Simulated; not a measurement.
All numbers below come from an electronic-structure code, DFT PBE, scalar-relativistic, plane waves, PAW, and for the lanthanide a 4f-in-core norm-conserving potential. Settings: cutoff 690 eV, Γ-centred meshes spaced at most about 0.3 Å⁻¹, and about 0.25 Å⁻¹ or finer for metals (2π included), Gaussian smearing. Collinear spin in cells that started with moments and kept them past the coarse steps, no spin elsewhere.

All energies are static (0 K, no zero-point motion). All come from trial cells, and lower structures may exist.

Question: These unrelaxed guesses for SmNbS3 are each relaxed within their symmetry. Order them by the energy at which they end, lowest first.
A.

```
Sm Nb S
1.0
     4.72395    0.00000    0.00000
     0.00000    4.72395    0.00000
     0.00000    0.00000    4.72395
Sm Nb S
1 1 3
Direct
  0.50000 0.50000 0.50000
  0.00000 0.00000 0.00000
  0.00000 0.50000 0.00000
  0.00000 0.00000 0.50000
  0.50000 0.00000 0.00000
```

B.

```
Sm Nb S
1.0
     4.89005    0.00000    0.00000
     0.00000    4.89005    0.00000
     0.00000    0.00000    4.88848
Sm Nb S
1 1 3
Direct
  0.50000 0.50000 0.00638
  0.00000 0.00000 0.51426
  0.00000 0.50000 0.51351
  0.00000 0.00000 0.01404
  0.50000 0.00000 0.51351
```

Answer: B (ends in P4mm, 0 meV/atom), A (ends in Pm-3m, cubic perovskite type, 131 meV/atom).

Cells relaxed within their symmetry can be saddle points. Some structure types and database cells were kept out of the candidates from the start, so a known form may be missing.

The lanthanide is trivalent by construction, without f bands, f moments or other valences.

Time and hardware: of two of the runs behind this (PBE cell relaxation; inputs of 5 atoms), the shorter took 2.6 min of wall time and the longer 12 min, on one thread of Intel Xeon at 2.7 GHz. Launch command: `dft run input.yaml --threads 1 --pin off --max-ram 2560MiB --backend cpu --events-out ev --progress --plain --runs-dir out`. The hosts were shared with other jobs. The program was a development build.
